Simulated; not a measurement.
# TiSe (NiAs type): response to moved atoms and strain

Aim: move atoms of TiSe (NiAs type) or strain its cell, and read the forces, the stress and the rise in energy. This structure was made by substitution into a known type, so it needn't be the compound's stable form.

Computed with an electronic-structure code (DFT PBE, scalar-relativistic, plane waves, PAW, unless a step's input says otherwise).

4 further runs of the same task are left out: 4 that didn't finish. Runs told in other sessions of the task aren't counted.

**1. The structure to begin with**

It takes space group P6_3/mmc (No. 194, hexagonal). Conventional cell: a = 3.416 Å, b = 3.416 Å, c = 6.823 Å, α = 90.00°, β = 90.00°, γ = 120.00°. Around Ti (site symmetry -3m) lie 6 Se at 2.61 Å. Se (site symmetry -6m2) has 6 Ti at 2.61 Å in its first shell of neighbours.

Coordinates:

```
Ti Se
1.0
     3.41589    0.00000    0.00000
    -1.70795    2.95825    0.00000
     0.00000    0.00000    6.82258
Ti Se
2 2
Direct
  0.00000 0.00000 0.00000
  0.00000 0.00000 0.50000
  0.33333 0.66667 0.25000
  0.66667 0.33333 0.75000
```

This cell comes from an earlier session at PBE: 17.236 Å³/atom at 0.00 GPa, on a 12×12×6 mesh.

The changes: atom 3 (Se) moved 0.02 Å along y; atom 4 (Se) moved 0.02 Å along y; strain e1 = -0.01, atoms carried along; strain e3 = -0.01, atoms carried along.

**2. Atom 3 (Se) moved 0.02 Å along y**

The input, input.yaml:

```yaml
crystal:
  lattice:
    - [3.4158915767, 0.0, 0.0]
    - [-1.7079457883, 2.958248882, 0.0]
    - [0.0, 0.0, 6.8225809747]
  atoms:
    - { symbol: Ti, position: [0.0, 0.0, 0.0], spin: 0.05 }
    - { symbol: Ti, position: [0.0, 0.0, 0.5], spin: 0.05 }
    - { symbol: Se, position: [0.3367137115, 0.673427423, 0.25] }
    - { symbol: Se, position: [0.6666666667, 0.3333333333, 0.75] }
basis:
  ecutwfc: 420
  ecutrho_ratio: 4
kpoints:
  mp_grid: { grid: [12, 12, 6] }
hamiltonian:
  xc: pbe
scf:
  occupations: { method: gaussian, width: 0.05 }
  lower_state_search: "off"
output:
  forces: true
  stress: true
  eigenvalues: true
  populations: true
  write_density: true
  write_potential: true
  elf: true
  volumetric_format: npy
magnetization:
  spin_polarized: true
checkpoint:
  read: start.run
  write: ck
  compress: false
  write_wavefunctions: false
  write_every: 100000
```

start.run holds the converged state of the cell before the atoms were moved.

Run with:

```bash
$ dft run input.yaml --threads 2 --pin off --max-ram 2662MiB --backend cpu --events-out ev --progress --plain --runs-dir out
```

The log of the run, shortened:

```text
Warning: checkpoint.read: the run can stay near the saved state's solution: 1 site(s) moved relative to the saved geometry (max |Δs| = 6.761e-3 fractional); the SCF starts from the saved state under `checkpoint.density_extrapolation: transplant`, in force with no word given. A run without [...]
Warning: RAYON_NUM_THREADS=2 ignored (pool sized by the plan → 2); use --threads N
[...]
Pseudopotentials: kind: paw
Pseudopotential: Ti, paw, valence charge 12, recommended cutoff 420 eV (normal), Ti.paw
Pseudopotential: Se, paw, valence charge 16, recommended cutoff 420 eV (normal), Se.paw
Functional definition: PBE
[...]
Crystal: 4 atoms, lattice volume = 68.943 Å³
Basis set: ecut = 420 eV, 1355 PW (Γ), exchange–correlation on 48×48×96 points (8 copies of the dense FFT grid, shifted against one another)
Bands: 34, of which v1, the nominal top of the filled ones, is band 28 counted from 1 (27 counted from 0)
Symmetry: 4 space group operations
Space group: Amm2 (ITA 38), of the structure as read, at distance tolerance 4.1e-5 Å
Magnetic group: BNS 38.187 (UNI 285), of the structure as read, at distance tolerance 4.1e-5 Å
k-points: 172 of 864 (time reversal used)
[...]
Starting moments: Σ|m| = 0.1 μB on 2 of 4 sites; this step starts from the density that it was given
[...]
SCF iter   1: F=—  HF=-15941.872277 eV  |F-HF|=—  |Δ(HF+E_count)|=         —  Δρ=5.53e-4 (↑5.53e-4 ↓5.53e-4)  dr2=4.35e-4  dr2_m=2.53e-15  M=-0.000 μB ∫|m|=0.000 μB  β_m=0.30  ethr=7.96e-7  ⟨swp⟩=2.7  Hψ=65018  notcnv=0
[...]
spin=Collinear: Kerker preconditioning applied to the charge; magnetization (m = ρ↑ − ρ↓) channel mixes plain (no charge-response kernel on spin).
[...]
SCF iter   5: F=-15941.872156 eV  HF=-15941.872156 eV  |F-HF|=3.06e-10  |Δ(HF+E_count)|=   1.76e-9  Δρ=2.83e-6 (↑2.83e-6 ↓2.83e-6)  dr2=1.48e-8  dr2_m=3.40e-15  M=-0.000 μB ∫|m|=0.000 μB  ethr=1.79e-10  ⟨swp⟩=7.0  Hψ=63118  notcnv=0
WARN: the starting moments were not kept: the SCF closed with an absolute magnetisation of 2.3e-7 μB, where they sum to 0.1 μB in size (2 sites). That is at most 0.1 of that sum. Measured as dr2_m measures the in/out step, that magnetisation stands 1.1e-14 eV from none, at or under the [...]
SCF converged after 5 iterations
Magnetization: -0.0000 μB (28.0000 up, 28.0000 down)
Absolute magnetization: 0.0000 μB (∫|ρ↑−ρ↓|, with the PAW one-centre terms)
Spin contamination: 0.0000 ħ² per cell (⟨S²⟩ above its minimum at these occupations)
Per-site moments (μB) at R_I (Å): [(-8.471422850430116e-8, 1.072469918837935), (-8.471422788498805e-8, 1.072469918837935), (6.5088993881490735e-9, 1.072469918837935), (8.879136444111363e-9, 1.075562732426921)]
Free energy (F): -15941.872156 eV
[...]
E sigma→0 (E₀):  -15941.870274 eV
Entropy (-TS):   -0.003765 eV (-0.941 meV/atom)
Fermi energy:    14.403634 eV
[...]
--- Forces (eV/Å), atoms counted from 1 ---
  atom   1  Ti     0.00000000     0.05873324    -0.00171082
  atom   2  Ti     0.00000000     0.05873324     0.00171082
  atom   3  Se    -0.00000000    -0.13696271     0.00000000
  atom   4  Se     0.00000000     0.01955806     0.00000000
[...]
--- Stress (GPa, compression-positive) ---
        0.214814      -0.000000       0.000000
       -0.000000      -0.202852       0.000000
        0.000000       0.000000       0.013975
  P = ⅓ Tr σ = 0.0086 GPa (0.086 kbar)
--- Band table (eV; the first three rows and the last of 344) ---
[...]
--- Löwdin populations: 4 sites ---
  site symbol       q [e]    m [muB]
     0     Ti     11.5757    -0.0000
     1     Ti     11.5757    -0.0000
     2     Se     16.2609     0.0000
     3     Se     16.2610     0.0000
  spilling = 0.005836 (of n_electrons = 56.000000)
```

It took 31 s on 2 threads of Arm Neoverse V2, shared host; peak memory 0.76 GiB.

This gives: volume 17.236 Å³/atom, pressure 0.01 GPa, metallic, no moment left.

Forces on the atoms, as numbers:

| atom | x (eV/Å) | y (eV/Å) | z (eV/Å) |
| --- | --- | --- | --- |
| Ti1 | 0.000 | 0.059 | -0.002 |
| Ti2 | 0.000 | 0.059 | 0.002 |
| Se3 | 0.000 | -0.137 | 0.000 |
| Se4 | 0.000 | 0.020 | 0.000 |

The maps below are laid out on this run's own conventional cell (a, b, c = 6.823, 3.416, 5.916 Å).

Density in a lattice plane of the grid's cell (edges 6.82 and 5.92 Å, at 0.000 of the third edge), which holds Ti and Se.

Ten even steps from '0' (0.06 e/Å³) to '9' (44.38 e/Å³):
```
110000000001110000000001
000000000000000000000000
000000000000000000000000
000000000000000000000000
000000000000000002420000
000000000000000005950000
000000000000000002420000
000000000000000000000000
000000000000000000000000
000000000000000000000000
000002420000000000000000
000005950000000000000000
000002320000000000000000
000000000000000000000000
000000000000000000000000
000000000000000000000000
110000000001110000000001
210000000001210000000001
```
Columns run along the first of these edges and rows up along the second, over one cell in 24 and 18 even steps from the bottom left corner. Atoms in the plane (fractional): Ti at (0.00, 0.00), Ti at (0.50, 0.00), Se at (0.25, 0.34), Se at (0.75, 0.67).

ELF in the same plane.

Ten even steps from ' ' (0.00) to '@' (0.79):
```
==**##--..::::::..--##**==**##::..::--::..::##**
####==....::::::....==####++--..==**##**==..--++
..::......::::::......::......++@@@@@@@@@@++....
..........................::++%%@@@@@@@@@@%%++::
--::::....      ....::::--++%%@@@@**==**@@@@%%++
----::..          ..::----**%%@@##--..--##@@%%**
----::::..........::::----++%%@@@@**==**@@@@%%++
------==++++++++++==------==##@@@@@@%%@@@@@@##==
----++##%%@@@@@@%%##++------++##%%%%%%%%%%##++--
--==##@@@@@@%%@@@@@@##==------====++++++====----
--++%%@@%%++--++%%@@%%++----::::..........::::--
--**%%@@%%--..--##@@%%**----::..          ..::--
--++%%@@@@**==**@@@@%%++--::::....      ....::::
..::++%%@@@@@@@@@@%%++::........................
......++%%@@@@@@%%++......::......::::::......::
##++--..--**##**--..--++####==....::::::....==##
==**##::..::--::..::##**==**##--..::::::..--##**
  --%%==  ..::..  ==%%--  --%%==  ..::..  ==%%--
```
Columns run along the first of these edges and rows up along the second, over one cell in 24 and 18 even steps from the bottom left corner. Atoms in the plane (fractional): Ti at (0.00, 0.00), Ti at (0.50, 0.00), Se at (0.25, 0.34), Se at (0.75, 0.67).

Both are smooth fields of the valence electrons: close to the nuclei they are not physical.

The highest ELF values outside the cores: 0.80 in the shell around Se, 0.9 Å from Se.

**3. Atom 4 (Se) moved 0.02 Å along y**

Edit input.yaml of step 2 so:

```diff
@@ -8,4 +8,4 @@
     - { symbol: Ti, position: [0.0, 0.0, 0.5], spin: 0.05 }
-    - { symbol: Se, position: [0.3367137115, 0.673427423, 0.25] }
-    - { symbol: Se, position: [0.6666666667, 0.3333333333, 0.75] }
+    - { symbol: Se, position: [0.3333333333, 0.6666666667, 0.25] }
+    - { symbol: Se, position: [0.6700470449, 0.3400940897, 0.75] }
 basis:
@@ -25,6 +25,2 @@
   populations: true
-  write_density: true
-  write_potential: true
-  elf: true
-  volumetric_format: npy
 magnetization:
```

start.run holds the converged state of the cell before the atoms were moved.

Run with:

```bash
$ dft run input.yaml --threads 2 --pin off --max-ram 2662MiB --backend cpu --events-out ev --progress --plain --runs-dir out
```

The log of the run, shortened:

```text
Warning: checkpoint.read: the run can stay near the saved state's solution: 1 site(s) moved relative to the saved geometry (max |Δs| = 6.761e-3 fractional); the SCF starts from the saved state under `checkpoint.density_extrapolation: transplant`, in force with no word given. A run without [...]
Warning: RAYON_NUM_THREADS=2 ignored (pool sized by the plan → 2); use --threads N
[...]
[... 4 set-up lines as earlier in the session ...]
[...]
Crystal: 4 atoms, lattice volume = 68.943 Å³
Basis set: ecut = 420 eV, 1355 PW (Γ), exchange–correlation on 48×48×96 points (8 copies of the dense FFT grid, shifted against one another)
Bands: 34, of which v1, the nominal top of the filled ones, is band 28 counted from 1 (27 counted from 0)
[... 2 set-up lines as earlier in the session ...]
Magnetic group: BNS 38.187 (UNI 285), of the structure as read, at distance tolerance 4.1e-5 Å
k-points: 172 of 864 (time reversal used)
[...]
WARN: the starting moments were not kept: the SCF closed with an absolute magnetisation of 2.0e-7 μB, where they sum to 0.1 μB in size (2 sites). That is at most 0.1 of that sum. Measured as dr2_m measures the in/out step, that magnetisation stands 8.2e-15 eV from none, at or under the [...]
Magnetization: -0.0000 μB (28.0000 up, 28.0000 down)
Absolute magnetization: 0.0000 μB (∫|ρ↑−ρ↓|, with the PAW one-centre terms)
Spin contamination: 0.0000 ħ² per cell (⟨S²⟩ above its minimum at these occupations)
Per-site moments (μB) at R_I (Å): [(-7.071740187343173e-8, 1.0693363360714288), (-7.071740244591304e-8, 1.0693363360714288), (6.345895915100538e-9, 1.075562732426921), (5.6210702715765575e-9, 1.0693363360714288)]
Free energy (F): -15941.872119 eV
[...]
E sigma→0 (E₀):  -15941.870238 eV
Entropy (-TS):   -0.003763 eV (-0.941 meV/atom)
Fermi energy:    14.403628 eV
[...]
--- Forces (eV/Å), atoms counted from 1 ---
  atom   1  Ti     0.00000000     0.06142037     0.00177088
  atom   2  Ti     0.00000000     0.06142037    -0.00177088
  atom   3  Se     0.00000000     0.01969941     0.00000000
  atom   4  Se    -0.00000000    -0.14247365     0.00000000
[...]
--- Stress (GPa, compression-positive) ---
       -0.206602       0.000000       0.000000
        0.000000       0.218786       0.000000
        0.000000       0.000000       0.014505
  P = ⅓ Tr σ = 0.0089 GPa (0.089 kbar)
--- Band table (eV; the first three rows and the last of 344) ---
[...]
--- Löwdin populations: 4 sites ---
  site symbol       q [e]    m [muB]
     0     Ti     11.5757    -0.0000
     1     Ti     11.5757    -0.0000
     2     Se     16.2610     0.0000
     3     Se     16.2609     0.0000
  spilling = 0.005836 (of n_electrons = 56.000000)
```

It took 28 s on 2 threads of Arm Neoverse V2, shared host; peak memory 0.76 GiB.

Read off: volume 17.236 Å³/atom, pressure 0.01 GPa, metallic, no moment left.

Forces on the atoms, as numbers:

| atom | x (eV/Å) | y (eV/Å) | z (eV/Å) |
| --- | --- | --- | --- |
| Ti1 | 0.000 | 0.061 | 0.002 |
| Ti2 | 0.000 | 0.061 | -0.002 |
| Se3 | 0.000 | 0.020 | 0.000 |
| Se4 | 0.000 | -0.142 | 0.000 |

**4. Strain e1 = -0.01, atoms carried along**

The input, input.yaml:

```yaml
crystal:
  lattice:
    - [3.3817326609, 0.0, 0.0]
    - [-1.6908663304, 2.958248882, 0.0]
    - [0.0, 0.0, 6.8225809747]
  atoms:
    - { symbol: Ti, position: [0.0, 0.0, 0.0], spin: 0.05 }
    - { symbol: Ti, position: [0.0, 0.0, 0.5], spin: 0.05 }
    - { symbol: Se, position: [0.3333333333, 0.6666666667, 0.25] }
    - { symbol: Se, position: [0.6666666667, 0.3333333333, 0.75] }
basis:
  ecutwfc: 420
  ecutrho_ratio: 4
kpoints:
  mp_grid: { grid: [12, 12, 6] }
hamiltonian:
  xc: pbe
scf:
  occupations: { method: gaussian, width: 0.05 }
output:
  forces: true
  stress: true
  eigenvalues: true
  populations: true
magnetization:
  spin_polarized: true
```

Run with:

```bash
$ dft run input.yaml --threads 2 --pin off --max-ram 2662MiB --backend cpu --events-out ev --progress --plain --runs-dir out
```

The log of the run, shortened:

```text
Warning: RAYON_NUM_THREADS=2 ignored (pool sized by the plan → 2); use --threads N
[...]
[... 4 set-up lines as earlier in the session ...]
[...]
Crystal: 4 atoms, lattice volume = 68.253 Å³
Basis set: ecut = 420 eV, 1355 PW (Γ), exchange–correlation on 48×48×96 points (8 copies of the dense FFT grid, shifted against one another)
Bands: 34, of which v1, the nominal top of the filled ones, is band 28 counted from 1 (27 counted from 0)
Symmetry: 8 space group operations
Space group: Cmcm (ITA 63), of the structure as read, at distance tolerance 4.1e-5 Å
Magnetic group: BNS 63.457 (UNI 555), of the structure as read, at distance tolerance 4.1e-5 Å
k-points: 172 of 864
[...]
Starting moments: Σ|m| = 0.1 μB on 2 of 4 sites
[...]
WARN: the starting moments were not kept: the SCF closed with an absolute magnetisation of 3.8e-6 μB, where they sum to 0.1 μB in size (2 sites). That is at most 0.1 of that sum. Measured as dr2_m measures the in/out step, that magnetisation stands 3.0e-12 eV from none, at or under the [...]
Per-site moments (μB) at R_I (Å): [(-1.2004959381003623e-6, 1.0709610840034727), (-1.200495938216838e-6, 1.0709610840034727), (2.1880723651696768e-7, 1.0709610840034727), (2.1880723665612574e-7, 1.0709610840034727)]
Free energy (F): -15941.869878 eV
[...]
E sigma→0 (E₀):  -15941.868198 eV
Entropy (-TS):   -0.003361 eV (-0.840 meV/atom)
Fermi energy:    14.573509 eV
[...]
--- Forces (eV/Å), atoms counted from 1 ---
  atom   1  Ti     0.00000000    -0.00000000     0.00000000
  atom   2  Ti    -0.00000000    -0.00000000     0.00000000
  atom   3  Se    -0.00000000    -0.04700509     0.00000000
  atom   4  Se     0.00000000     0.04700509     0.00000000
[...]
--- Stress (GPa, compression-positive) ---
        1.735466      -0.000000       0.000000
       -0.000000       0.647740       0.000000
        0.000000       0.000000       0.859757
  P = ⅓ Tr σ = 1.0810 GPa (10.810 kbar)
--- Band table (eV; the first three rows and the last of 344) ---
[...]
--- Löwdin populations: 4 sites ---
  site symbol       q [e]    m [muB]
     0     Ti     11.5840    -0.0000
     1     Ti     11.5840    -0.0000
     2     Se     16.2519     0.0000
     3     Se     16.2519     0.0000
  spilling = 0.005860 (of n_electrons = 56.000000)
```

Wall time 24 s (2 threads of Arm Neoverse V2, shared host); peak memory 0.78 GiB.

This gives: volume 17.063 Å³/atom, pressure 1.08 GPa, a metal on this mesh, no moment left.

Forces on the atoms, as numbers:

| atom | x (eV/Å) | y (eV/Å) | z (eV/Å) |
| --- | --- | --- | --- |
| Se3 | 0.000 | -0.047 | 0.000 |
| Se4 | 0.000 | 0.047 | 0.000 |

**5. Strain e3 = -0.01, atoms carried along**

Edit input.yaml of step 4 so:

```diff
@@ -2,5 +2,5 @@
   lattice:
-    - [3.3817326609, 0.0, 0.0]
-    - [-1.6908663304, 2.958248882, 0.0]
-    - [0.0, 0.0, 6.8225809747]
+    - [3.4158915767, 0.0, 0.0]
+    - [-1.7079457883, 2.958248882, 0.0]
+    - [0.0, 0.0, 6.754355165]
   atoms:
```

Run with:

```bash
$ dft run input.yaml --threads 2 --pin off --max-ram 2662MiB --backend cpu --events-out ev --progress --plain --runs-dir out
```

The log of the run, shortened:

```text
Warning: RAYON_NUM_THREADS=2 ignored (pool sized by the plan → 2); use --threads N
[...]
[... 4 set-up lines as earlier in the session ...]
[...]
Crystal: 4 atoms, lattice volume = 68.253 Å³
Basis set: ecut = 420 eV, 1343 PW (Γ), exchange–correlation on 48×48×96 points (8 copies of the dense FFT grid, shifted against one another)
Bands: 34, of which v1, the nominal top of the filled ones, is band 28 counted from 1 (27 counted from 0)
Symmetry: 24 space group operations
Space group: P63/mmc (ITA 194), of the structure as read, at distance tolerance 4.1e-5 Å
Magnetic group: BNS 194.263 (UNI 1493), of the structure as read, at distance tolerance 4.1e-5 Å
k-points: 76 of 864
[...]
Starting moments: Σ|m| = 0.1 μB on 2 of 4 sites
[...]
WARN: the starting moments were not kept: the SCF closed with an absolute magnetisation of 3.5e-6 μB, where they sum to 0.1 μB in size (2 sites). That is at most 0.1 of that sum. Measured as dr2_m measures the in/out step, that magnetisation stands 2.4e-12 eV from none, at or under the [...]
Per-site moments (μB) at R_I (Å): [(1.2447883015625533e-6, 1.0709734987470474), (1.2447883015356864e-6, 1.0709734987470474), (-1.1951110434592134e-7, 1.0709734987470474), (-1.1951110456003362e-7, 1.0709734987470474)]
Free energy (F): -15941.868399 eV
[...]
E sigma→0 (E₀):  -15941.866443 eV
Entropy (-TS):   -0.003912 eV (-0.978 meV/atom)
Fermi energy:    14.581100 eV
[...]
--- Forces (eV/Å), atoms counted from 1 ---
  atom   1  Ti    -0.00000000    -0.00000000    -0.00000000
  atom   2  Ti    -0.00000000    -0.00000000     0.00000000
  atom   3  Se     0.00000000    -0.00000000     0.00000000
  atom   4  Se     0.00000000     0.00000000     0.00000000
[...]
--- Stress (GPa, compression-positive) ---
        0.883226       0.000000       0.000000
        0.000000       0.883226       0.000000
        0.000000       0.000000       2.407843
  P = ⅓ Tr σ = 1.3914 GPa (13.914 kbar)
--- Band table (eV; the first three rows and the last of 152) ---
[...]
--- Löwdin populations: 4 sites ---
  site symbol       q [e]    m [muB]
     0     Ti     11.5848     0.0000
     1     Ti     11.5848     0.0000
     2     Se     16.2512    -0.0000
     3     Se     16.2512    -0.0000
  spilling = 0.005857 (of n_electrons = 56.000000)
```

Run time: 11 s. Hardware: 2 threads of Arm Neoverse V2, shared host; peak memory 0.54 GiB.

This gives: volume 17.063 Å³/atom, pressure 1.39 GPa, no gap, no moment left.

**6. The distortions side by side**

| change | change of free energy (meV/atom) | largest force (eV/Å) | largest change of stress (GPa) |
| --- | --- | --- | --- |
| atom 3 (Se) moved 0.02 Å along y | 0.34 | 0.137 | 0.21 |
| atom 4 (Se) moved 0.02 Å along y | 0.35 | 0.142 | 0.22 |
| strain e1 = -0.01, atoms carried along | 0.91 | 0.047 | 1.74 |
| strain e3 = -0.01, atoms carried along | 1.28 | 0.000 | 2.41 |

Moving atom 3 by 0.02 Å meets a restoring force of 0.137 eV/Å along the move, a force constant of about 6.8 eV/Å². Moving atom 4 by 0.02 Å meets a restoring force of 0.142 eV/Å along the move, a force constant of about 7.1 eV/Å². The strain e1 = -0.01 changes that stress component by +1.74 GPa (compression positive), a ratio of 174 GPa; that is a secant over a finite strain with the atoms carried along, not the elastic constant. The strain e3 = -0.01 changes that stress component by +2.41 GPa (compression positive), a ratio of 241 GPa; that is a secant over a finite strain with the atoms carried along, not the elastic constant. No change lowers the energy by more than 0.5 meV/atom; other distortions weren't tried. A run loses the moments it was seeded with; other starts can end magnetic.
